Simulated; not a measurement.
Level of theory: DFT PBE, scalar-relativistic, plane waves, PAW. Settings: cutoff 420 eV, Γ-centred meshes spaced at most about 0.3 Å⁻¹, and about 0.25 Å⁻¹ or finer for metals (2π included), Gaussian smearing. No spin polarisation.

Each guess is relaxed in cell and atoms at zero pressure, on a coarse mesh first where it starts far from rest and then on a converged one. The steps can't lower the symmetry of the start, but it can rise. Energies are static (0 K, no zero-point motion).

Two unrelaxed guesses for B2As:

Guess 1.

```yaml
crystal:
  lattice:
    - [2.30731, -2.39585, 0.00000]
    - [2.30731, 2.39585, 0.00000]
    - [-0.83667, 0.00000, 5.23413]
  atoms:
    - { symbol: B, position: [0.15843, 0.45266, 0.37806] }
    - { symbol: B, position: [0.54734, 0.84157, 0.12194] }
    - { symbol: B, position: [0.84157, 0.54734, 0.62194] }
    - { symbol: B, position: [0.45266, 0.15843, 0.87806] }
    - { symbol: As, position: [0.00000, 0.50000, 0.00000] }
    - { symbol: As, position: [0.50000, 0.00000, 0.50000] }
```

Guess 2.

```yaml
crystal:
  lattice:
    - [5.49469, 0.00000, 0.00000]
    - [0.00000, 5.49469, 0.00000]
    - [0.00000, 0.00000, 2.01482]
  atoms:
    - { symbol: B, position: [0.17680, 0.32320, 0.00000] }
    - { symbol: B, position: [0.32320, 0.82320, 0.00000] }
    - { symbol: B, position: [0.82320, 0.67680, 0.00000] }
    - { symbol: B, position: [0.67680, 0.17680, 0.00000] }
    - { symbol: As, position: [0.00000, 0.00000, 0.00000] }
    - { symbol: As, position: [0.50000, 0.50000, 0.00000] }
```

Problem. Where do they end, and which end is lower?

Solution. Guess 1 ends lower, by 66 meV/atom. Guess 1: C2/c at 9.6 Å³/atom → C2/c at 11.7 Å³/atom; Guess 2: P4/mbm at 10.1 Å³/atom → P4/mbm at 12.2 Å³/atom. Counting As atoms around B (those within 1.25 times the shortest such distance or 1.15 times the sum of covalent radii), the end of guess 1 has B 3 and the end of guess 2 has B 2. The end of guess 1 holds B–B pairs (shortest 1.67 Å); the end of guess 2 holds B–B pairs (shortest 1.61 Å) and As–As chains (shortest 2.60 Å). End of guess 1. Conventional cell: a = 5.424 Å, b = 5.118 Å, c = 5.328 Å, β = 108.5°. B is surrounded by 1 B at 1.67 Å and 3 As at 2.16–2.27 Å; As has 6 B at 2.16–2.27 Å. End of guess 2. Conventional cell: a = 5.306 Å, c = 2.602 Å. B has 1 B at 1.61 Å and 2 As at 2.16 Å; As is surrounded by 4 B at 2.16 Å and 2 As at 2.60 Å.

Ends held by symmetry can be saddle points. Neither end is the lowest form computed: that has space group C2/m (No. 12) and lies 0.47 eV/atom below the better end. Even the lowest of the cells shown lies +0.97 eV/atom against the elements. Some candidate types were left out of the draw beforehand, so a known form may be missing.
